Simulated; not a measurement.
Theory: DFT PBE, scalar-relativistic, plane waves, PAW. Settings: cutoff 420 eV, Γ-centred meshes spaced at most about 0.3 Å⁻¹, and about 0.25 Å⁻¹ or finer for metals (2π included), Gaussian smearing. No spin polarisation.

These are static total energies at zero pressure.

Problem. Which of these relaxed structures of Ge2Sb3O is the lowest in energy?
A.

Space group P-3m1 (No. 164). a = 3.959 Å, b = 3.959 Å, c = 9.855 Å, α = 90.00°, β = 90.00°, γ = 120.00°
```tsv
atom	site	symmetry	x	y	z
Ge	2d	3m.	0.6667	0.3333	0.1042
Sb	1b	-3m.	0.0000	0.0000	0.5000
Sb	2d	3m.	0.6667	0.3333	0.7016
O	1a	-3m.	0.0000	0.0000	0.0000
```

B.

Space group P-6m2 (No. 187). a = 5.045 Å, b = 5.045 Å, c = 6.009 Å, α = 90.00°, β = 90.00°, γ = 120.00°
```
atom  site  symmetry       x       y       z
  Ge    2i       3m. 0.6667  0.3333  0.7086
  Sb    1a      -6m2  0.0000  0.0000  0.0000
  Sb    1d      -6m2  0.3333  0.6667  0.5000
  Sb    1c      -6m2  0.3333  0.6667  0.0000
   O    1b      -6m2  0.0000  0.0000  0.5000
```

C.

Space group P4/mmm (No. 123). a = 3.365 Å, b = 3.365 Å, c = 10.975 Å, α = 90.00°, β = 90.00°, γ = 90.00°
```tsv
atom	site	symmetry	x	y	z
Ge	2g	4mm	0.0000	0.0000	0.3172
Sb	2h	4mm	0.5000	0.5000	0.1320
Sb	1d	4/mmm	0.5000	0.5000	0.5000
O	1a	4/mmm	0.0000	0.0000	0.0000
```

D.

Space group I4/mmm (No. 139). a = 5.513 Å, b = 5.513 Å, c = 9.888 Å, α = 90.00°, β = 90.00°, γ = 90.00°
```csv
atom,site,symmetry,x,y,z
Ge,4e,4mm,0.0000,0.0000,0.1802
Sb,4d,-4m2,0.0000,0.5000,0.2500
Sb,2b,4/mmm,0.5000,0.5000,0.0000
O,2a,4/mmm,0.0000,0.0000,0.0000
```

Solution. D. The next of these, A, lies 36 meV/atom higher. Counting Ge or Sb atoms around O (for each partner element, those within 1.25 times its shortest distance or 1.15 times the sum of covalent radii, where it is the nearest in units of that sum or under 1.3; the shortest distance is added where it exceeds 1.18 times the sum of covalent radii): D has O 2; A has O 6 from 2.5 Å; C has O 8 from 2.8 Å; B has O 5 from 2.9 Å. A holds Sb–Sb nets (shortest 3.03 Å); C holds Sb–Sb pairs (shortest 2.90 Å); B holds Ge–Ge pairs (shortest 2.51 Å) and Sb–Sb bonds in all directions (shortest 2.91 Å) (bonds between like non-metal atoms; other contacts aren't counted). All come from invented guesses. Even the lowest of the cells shown lies +0.03 eV/atom against the elements.

Spin–orbit coupling, which can matter for Sb, is left out. Cells relaxed within their symmetry can be saddle points. Some candidate types were left out of the draw beforehand, so a known form may be missing.
